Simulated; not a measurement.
Computed with DFT PBE, scalar-relativistic, plane waves, PAW. All cells share a 420 eV cutoff and Γ-centred k meshes spaced about 0.3 Å⁻¹ or finer (0.25 for metals, 2π included). No spin polarisation in the final relaxations.

Temperature and zero-point effects are left out. All come from trial cells, and lower structures may exist.

Problem. Order these relaxed structures of Hf₂S by energy, lowest first, with the energy over the lowest of them.
A.

```
CELL_PARAMETERS angstrom
1.67097 0.96473 6.02758
-1.67097 0.96473 6.02758
0.00000 -1.92947 6.02758
ATOMIC_POSITIONS crystal
Hf 0.56687 0.56687 0.56687
Hf 0.76591 0.76591 0.76591
S 0.00062 0.00062 0.00062
```

B.

```
CELL_PARAMETERS angstrom
3.31151 0.00000 0.00000
-1.65575 2.86785 0.00000
0.00000 0.00000 12.16830
ATOMIC_POSITIONS crystal
Hf 0.66667 0.33333 0.00000
Hf 0.00000 0.00000 0.79406
Hf 0.00000 0.00000 0.50000
Hf 0.00000 0.00000 0.20594
S 0.66667 0.33333 0.64462
S 0.66667 0.33333 0.35538
```

C.

```
CELL_PARAMETERS angstrom
3.44642 0.00000 0.00000
-1.72321 2.98469 0.00000
0.00000 0.00000 5.68283
ATOMIC_POSITIONS crystal
Hf 0.66667 0.33333 0.70821
Hf 0.33333 0.66667 0.29179
S 0.00000 0.00000 0.00000
```

D.

```
CELL_PARAMETERS angstrom
3.38783 0.00000 0.00000
-1.69392 2.93395 0.00000
0.00000 0.00000 11.80511
ATOMIC_POSITIONS crystal
Hf 0.33333 0.66667 0.39938
Hf 0.33333 0.66667 0.10062
Hf 0.66667 0.33333 0.89938
Hf 0.66667 0.33333 0.60062
S 0.00000 0.00000 0.25000
S 0.00000 0.00000 0.75000
```

Solution. D (0 meV/atom), C (28 meV/atom), A (49 meV/atom), B (83 meV/atom). Forms: D P6_3/mmc; C anti-cadmium iodide type, P-3m1; A anti-3R molybdenite type, R3m; B P-6m2. Counting S atoms around Hf (those within 1.25 times the shortest such distance or 1.15 times the sum of covalent radii, 1.27 where that leaves under three; the shortest distance is added where it exceeds 1.18 times the sum of covalent radii; a slash parts the counts of unlike sites): D has Hf 3; C has Hf 3; A has Hf 3; B has Hf 2 from 4.3 Å/3/6.

Spin–orbit coupling, which can matter for Hf, is left out. With atoms moved at random, P6_3/mmc came back. Without a clear test, and held by symmetry: P-3m1, R3m and P-6m2.

Some candidate types were left out of the draw beforehand, so a known form may be missing.

Run times: 8 of the runs behind this (PBE cell relaxation; inputs of 3 to 6 atoms) needed 18 s to 5.4 min of wall time each (median 72 s), on one thread of Arm Neoverse V1. Launch command: `dft run input.yaml --threads 1 --pin off --max-ram 2560MiB --backend cpu --events-out ev --progress --plain --runs-dir out`. The hosts were shared, so the times are rough. The program was a development build.
